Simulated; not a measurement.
# Structure relaxation of BaY3

All numbers below come from an electronic-structure code, DFT PBE, scalar-relativistic, plane waves, PAW. Cutoff 420 eV, Γ-centred k mesh, Gaussian smearing, no spin polarisation in the final step.

A relaxed cell is given with its space group left out.

```
Ba Y
1.0
     5.84542    0.00000    0.00000
     0.00000    5.84542    0.00000
     0.00000    0.00000    5.84542
Ba Y
1 3
Direct
  0.00000 0.00000 0.00000
  0.50000 0.00000 0.00000
  0.00000 0.50000 0.00000
  0.00000 0.00000 0.50000
```

Energies over the elements count from the elements' standard structures at the same level, with no empirical corrections.

Q: What space group does it have?

A: Pm-3m (No. 221). Conventional cell: a = 5.845 Å. Ba is coordinated by 6 Y at 2.92 Å; Y is coordinated by 2 Ba at 2.92 Å.

Q: How far does it lie from the elements in energy?

A: 1.61 eV/atom.

Q: Is it a metal?

A: Yes, bands cross the Fermi level on the 8×8×8 mesh.

The final run used a 8×8×8 mesh on its 4-atom cell and 0.10 eV smearing. For metals, differences of a few meV/atom aren't resolved. The cell came from a trial start, so BaY3 may not exist in this structure.

Cost: 3 runs of about 1.7 core-minutes in all, on Arm Neoverse N1 (shared hosts).